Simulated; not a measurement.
The elements of this relaxed trial crystal are hidden behind letters.

```
lattice vectors (Å)
  -3.1083    3.1083    6.2168
   3.1083   -3.1083    6.2168
   3.1083    3.1083   -6.2168
fractional positions
X 0.0000 0.0000 0.0000
Z 0.7500 0.2500 0.5000
Z 0.5000 0.5000 0.0000
Z 0.2500 0.7500 0.5000
Q 0.3754 0.3754 0.5008
Q 0.1253 0.6246 0.0000
Q 0.8747 0.8747 0.4992
Q 0.6246 0.1253 0.0000
```

The calculation used DFT PBE, scalar-relativistic, plane waves, PAW. Plane waves to 420 eV, an 8×8×8 mesh through Γ for the 8-atom cell and 0.01 eV Gaussian smearing; no spin polarisation.

```
Space group                              : I-42m (No. 121)
Conventional cell                        : a = 6.217 Å, c = 12.434 Å
Volume per atom                          : 30.03 Å³
Density                                  : 5.00 g/cm³
Energy over the elements                 : −0.165 eV/atom
Gap on the 8×8×8 mesh of the 8-atom cell : 0.09 eV
```

Energies are uncorrected and count from the elements' standard states at the same level.

Q: X is a p-block element of period 3, Z is a p-block element of period 4 and Q is a p-block element of period 5. Which elements are they?

A: X = Al, Z = Ga, Q = Sb, so the formula is AlGa3Sb4. Density times volume gives a mean mass of 5.00 × 30.03/1.6605 = 90.4 u per atom, and this set has 90.4 u. Al has 4 Sb at 2.69 Å; Ga on a site of symmetry -4 is surrounded by 4 Sb at 2.69 Å; Sb is surrounded by 3 Ga at 2.69 Å and 1 Al at 2.69 Å; 1 more site not described. Other sets within the hints have nearly the same mass, so mass alone doesn't settle it; this one was computed.

Spin–orbit coupling, which can matter for Sb, is left out. Kohn–Sham gaps at this level usually fall short of measured ones. The missing spin–orbit coupling can work the other way here. A structure relaxed within its symmetry needn't be a true minimum.

Wall-clock times with 8 atoms in the input, where recorded: PBE single point, 15 s; PBE cell relaxation (2 runs), 90 s to 5 min each. They ran on one thread of Intel Xeon Platinum 8259CL (Skylake/Cascade Lake). Launch command: `dft run input.yaml --threads 1 --pin off --max-ram 2560MiB --backend cpu --events-out ev --progress --plain --runs-dir out`. The times give a sense of scale, and aren't a controlled comparison. The hosts were shared, and the program was a development build.
